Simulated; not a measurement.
This is a relaxation of cell and atoms with a PAW code on MoS2 placed in the structure of MgH2 (space group No. 136); the level of theory is PBEsol. It starts from a guessed cell.

```yaml
crystal:
  lattice:
    - [5.54295103, 0.0, 0.0]
    - [0.0, 5.54295103, 0.0]
    - [0.0, 0.0, 3.70529816]
  atoms:
    - { symbol: Mo, position: [0.5, 0.5, 0.5] }
    - { symbol: Mo, position: [0.0, 0.0, 0.0] }
    - { symbol: S, position: [0.695572, 0.695572, 0.0] }
    - { symbol: S, position: [0.804428, 0.195572, 0.5] }
    - { symbol: S, position: [0.304428, 0.304428, 0.0] }
    - { symbol: S, position: [0.195572, 0.804428, 0.5] }
kpoints:
  mp_grid: { grid: [4, 4, 6] }
hamiltonian:
  xc: pbesol
scf:
  occupations: { method: fermi_dirac, width: 0.03 }
relax:
  f_tol: 0.01
  cell: {}
  max_steps: 120
```

The trajectory has 7 recorded frames, each with positions in Å and forces in eV/Å. The last, and any step after a large change of cell, is solved on a basis re-selected at its cell; pressure is positive in compression.

Step 1: energy 0.0 meV/atom from step 1, largest force component 0.307 eV/Å, pressure -3.75 GPa
```xyz
6
Lattice="5.5430 0.0000 0.0000 0.0000 5.5430 0.0000 0.0000 0.0000 3.7053" Properties=species:S:1:pos:R:3:forces:R:3 pbc="T T T"
Mo    2.7715    2.7715    1.8526    0.0000    0.0000    0.0000
Mo    0.0000    0.0000    0.0000    0.0000    0.0000    0.0000
S     3.8555    3.8555    0.0000    0.3066    0.3066    0.0000
S     4.4589    1.0840    1.8526   -0.3066    0.3066    0.0000
S     1.6874    1.6874    0.0000   -0.3066   -0.3066    0.0000
S     1.0840    4.4589    1.8526    0.3066   -0.3066    0.0000
```

Step 2: energy -82.8 meV/atom from step 1, largest force component 0.228 eV/Å, pressure -1.70 GPa
```xyz
6
Lattice="5.6150 0.0000 0.0000 0.0000 5.6150 0.0000 0.0000 0.0000 3.5247" Properties=species:S:1:pos:R:3:forces:R:3 pbc="T T T"
Mo    2.8075    2.8075    1.7624    0.0000    0.0000    0.0000
Mo    0.0000    0.0000    0.0000    0.0000    0.0000    0.0000
S     3.9474    3.9474    0.0000    0.2283    0.2283    0.0000
S     4.4751    1.1399    1.7624   -0.2283    0.2283    0.0000
S     1.6676    1.6676    0.0000   -0.2283   -0.2283    0.0000
S     1.1399    4.4751    1.7624    0.2283   -0.2283    0.0000
```

Step 3: energy -149.0 meV/atom from step 1, largest force component 0.032 eV/Å, pressure -0.94 GPa
```xyz
6
Lattice="5.7140 0.0000 0.0000 0.0000 5.7140 0.0000 0.0000 0.0000 3.3442" Properties=species:S:1:pos:R:3:forces:R:3 pbc="T T T"
Mo    2.8570    2.8570    1.6721    0.0000    0.0000    0.0000
Mo    0.0000    0.0000    0.0000    0.0000    0.0000    0.0000
S     4.0573    4.0573    0.0000    0.0323    0.0323    0.0000
S     4.5136    1.2003    1.6721   -0.0323    0.0323    0.0000
S     1.6566    1.6566    0.0000   -0.0323   -0.0323    0.0000
S     1.2003    4.5136    1.6721    0.0323   -0.0323    0.0000
```

Step 4: energy -173.8 meV/atom from step 1, largest force component 0.023 eV/Å, pressure +0.75 GPa
```xyz
6
Lattice="5.8122 0.0000 0.0000 0.0000 5.8122 0.0000 0.0000 0.0000 3.1624" Properties=species:S:1:pos:R:3:forces:R:3 pbc="T T T"
Mo    2.9061    2.9061    1.5812    0.0000    0.0000    0.0000
Mo    0.0000    0.0000    0.0000    0.0000    0.0000    0.0000
S     4.1564    4.1564    0.0000    0.0227    0.0227    0.0000
S     4.5619    1.2503    1.5812   -0.0227    0.0227    0.0000
S     1.6558    1.6558    0.0000   -0.0227   -0.0227    0.0000
S     1.2503    4.5619    1.5812    0.0227   -0.0227    0.0000
```

Step 5: energy -173.9 meV/atom from step 1, largest force component 0.031 eV/Å, pressure -0.35 GPa
```xyz
6
Lattice="5.8273 0.0000 0.0000 0.0000 5.8273 0.0000 0.0000 0.0000 3.1669" Properties=species:S:1:pos:R:3:forces:R:3 pbc="T T T"
Mo    2.9136    2.9136    1.5834    0.0000    0.0000    0.0000
Mo    0.0000    0.0000    0.0000    0.0000    0.0000    0.0000
S     4.1694    4.1694    0.0000   -0.0309   -0.0309    0.0000
S     4.5716    1.2557    1.5834    0.0309   -0.0309    0.0000
S     1.6579    1.6579    0.0000    0.0309    0.0309    0.0000
S     1.2557    4.5716    1.5834   -0.0309    0.0309    0.0000
```

Step 6: energy -174.0 meV/atom from step 1, largest force component 0.001 eV/Å, pressure 0.00 GPa
```xyz
6
Lattice="5.8225 0.0000 0.0000 0.0000 5.8225 0.0000 0.0000 0.0000 3.1659" Properties=species:S:1:pos:R:3:forces:R:3 pbc="T T T"
Mo    2.9113    2.9113    1.5829    0.0000    0.0000    0.0000
Mo    0.0000    0.0000    0.0000    0.0000    0.0000    0.0000
S     4.1645    4.1645    0.0000   -0.0013   -0.0013    0.0000
S     4.5692    1.2533    1.5829    0.0013   -0.0013    0.0000
S     1.6580    1.6580    0.0000    0.0013    0.0013    0.0000
S     1.2533    4.5692    1.5829   -0.0013    0.0013    0.0000
```

Step 7: energy -174.0 meV/atom from step 1, largest force component 0.001 eV/Å, pressure +0.01 GPa
```xyz
6
Lattice="5.8225 0.0000 0.0000 0.0000 5.8225 0.0000 0.0000 0.0000 3.1659" Properties=species:S:1:pos:R:3:forces:R:3 pbc="T T T"
Mo    2.9113    2.9113    1.5829    0.0000    0.0000    0.0000
Mo    0.0000    0.0000    0.0000    0.0000    0.0000    0.0000
S     4.1645    4.1645    0.0000   -0.0012   -0.0012    0.0000
S     4.5692    1.2533    1.5829    0.0012   -0.0012    0.0000
S     1.6580    1.6580    0.0000    0.0012    0.0012    0.0000
S     1.2533    4.5692    1.5829   -0.0012    0.0012    0.0000
```

In 6 steps the volume changed by -5.7 %; between the first SCF and the last, each on a basis chosen for its cell, the energy fell by 174 meV an atom. At the end: the symmetry is P4_2/mnm (No. 136, tetragonal); conventional cell a = 5.823 Å, c = 3.166 Å, 17.89 Å³ an atom. Mo is surrounded by 6 S at 2.34–2.38 Å; S is surrounded by 3 Mo at 2.34–2.38 Å.

Command: `dft run input.yaml --threads 2 --pin off --max-ram 29491MiB --backend cpu --events-out ev --progress --plain --runs-dir out`. Wall time 14 s on 2 threads of AMD EPYC 7R13 Processor (Zen 3) (shared host), load about 1.6 per core; peak host memory 0.45 GiB.

(Calculated; spin-unpolarised; the phase may be known or hypothetical.)

Overlapping bands make a metal at that level, for which these meshes are coarse; small forces, stresses and energy differences are uncertain. A small overlap in a semilocal functional can be an artefact that a hybrid or GW lifts.
